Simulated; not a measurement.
Level of theory: DFT PBE, scalar-relativistic, plane waves, PAW. All cells share a 420 eV cutoff and Γ-centred k meshes spaced at most about 0.3 Å⁻¹ (about 0.25 or finer for metals, 2π included). No spin polarisation.

Temperature and zero-point effects are left out.

Question: Order these relaxed structures of Ga₂Ge₃O by energy, lowest first, with the energy over the lowest of them.
A.

Space group P4/mmm (No. 123). a = 5.005 Å, b = 5.005 Å, c = 4.964 Å, α = 90.00°, β = 90.00°, γ = 90.00°
```json
{"atom": "Ga", "site": "2f", "symmetry": "mmm.", "x": "0.5000", "y": "0.0000", "z": "0.0000"}
{"atom": "Ge", "site": "2e", "symmetry": "mmm.", "x": "0.5000", "y": "0.0000", "z": "0.5000"}
{"atom": "Ge", "site": "1b", "symmetry": "4/mmm", "x": "0.0000", "y": "0.0000", "z": "0.5000"}
{"atom": "O", "site": "1a", "symmetry": "4/mmm", "x": "0.0000", "y": "0.0000", "z": "0.0000"}
```

B.

Space group Cmmm (No. 65). a = 5.941 Å, b = 8.872 Å, c = 4.740 Å, α = 90.00°, β = 90.00°, γ = 90.00°
```json
{"atom": "Ga", "site": "4f", "symmetry": "..2/m", "x": "0.2500", "y": "0.2500", "z": "0.5000"}
{"atom": "Ge", "site": "4i", "symmetry": "m2m", "x": "0.5000", "y": "0.2043", "z": "0.0000"}
{"atom": "Ge", "site": "2d", "symmetry": "mmm", "x": "0.0000", "y": "0.0000", "z": "0.5000"}
{"atom": "O", "site": "2b", "symmetry": "mmm", "x": "0.5000", "y": "0.0000", "z": "0.0000"}
```

C.

Space group P4mm (No. 99). a = 3.756 Å, b = 3.756 Å, c = 7.869 Å, α = 90.00°, β = 90.00°, γ = 90.00°
| atom | site | symmetry | x | y | z |
| --- | --- | --- | --- | --- | --- |
| Ga | 1a | 4mm | 0.0000 | 0.0000 | 0.0866 |
| Ga | 1b | 4mm | 0.5000 | 0.5000 | 0.3391 |
| Ge | 1a | 4mm | 0.0000 | 0.0000 | 0.7517 |
| Ge | 1a | 4mm | 0.0000 | 0.0000 | 0.4213 |
| Ge | 1b | 4mm | 0.5000 | 0.5000 | 0.8277 |
| O | 1b | 4mm | 0.5000 | 0.5000 | 0.0736 |

D.

Space group P6/mmm (No. 191). a = 5.072 Å, b = 5.072 Å, c = 5.184 Å, α = 90.00°, β = 90.00°, γ = 120.00°
```tsv
atom	site	symmetry	x	y	z
Ga	2c	-6m2	0.3333	0.6667	0.0000
Ge	3g	mmm	0.5000	0.0000	0.5000
O	1a	6/mmm	0.0000	0.0000	0.0000
```

Answer: C (0 meV/atom), B (146 meV/atom), A (304 meV/atom), D (618 meV/atom). C holds Ge–Ge nets (shortest 2.60 Å); A holds Ge–Ge nets (shortest 2.50 Å); D holds Ge–Ge nets (shortest 2.54 Å) (bonds between like non-metal atoms; other contacts aren't counted). All come from invented guesses.

Cells relaxed within their symmetry can be saddle points. Some types were kept out of the candidates beforehand, so the set may lack a known form.
